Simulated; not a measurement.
# GaP: the cost of one run

Computed with an electronic-structure code (DFT PBE, scalar-relativistic, plane waves, PAW, unless a step's input says otherwise).

## Step 1: Starting point

It takes space group Pm-3m (No. 221, cubic). The conventional cell has a = 4.527 Å, b = 4.527 Å, c = 4.527 Å, α = 90.00°, β = 90.00°, γ = 90.00°. Ga (site symmetry 4/mmm) is surrounded by 4 P at 2.26 Å. P (site symmetry 4/mmm) has 4 Ga at 2.26 Å as nearest neighbours.

Structure file:

```xyz
6
Lattice="4.5268 0.0000 0.0000 0.0000 4.5268 0.0000 0.0000 0.0000 4.5268" Properties=species:S:1:pos:R:3 pbc="T T T"
Ga    0.0000    2.2634    0.0000
Ga    0.0000    0.0000    2.2634
Ga    2.2634    0.0000    0.0000
P     2.2634    0.0000    2.2634
P     2.2634    2.2634    0.0000
P     0.0000    2.2634    2.2634
```

A structure generator made this guess: 4-connected net, two elements alternating (Pm-3m, No. 221). Lengths come from tabulated atomic sizes and are only a guess.

## Step 2: A first look at the guess

input.yaml

```yaml
crystal:
  lattice:
    - [4.5268, 0.0, 0.0]
    - [0.0, 4.5268, 0.0]
    - [0.0, 0.0, 4.5268]
  atoms:
    - { symbol: Ga, position: [0.0, 0.5, 0.0] }
    - { symbol: Ga, position: [0.0, 0.0, 0.5] }
    - { symbol: Ga, position: [0.5, 0.0, 0.0] }
    - { symbol: P, position: [0.5, 0.0, 0.5] }
    - { symbol: P, position: [0.5, 0.5, 0.0] }
    - { symbol: P, position: [0.0, 0.5, 0.5] }
basis:
  ecutwfc: 420
kpoints:
  mp_grid: { grid: [4, 4, 4] }
hamiltonian:
  xc: pbe
scf:
  occupations: { method: gaussian, width: 0.1 }
  lower_state_search: "off"
output:
  forces: true
  stress: true
  eigenvalues: true
```

The run is started by

```console
dft run input.yaml --threads 1 --pin off --max-ram 2048MiB --backend cpu --events-out ev --progress --plain --runs-dir out
```

What time and memory should one allow on 1 thread of Arm Neoverse V1, shared host?

About 3.3 s, with a peak of 0.33 GiB.
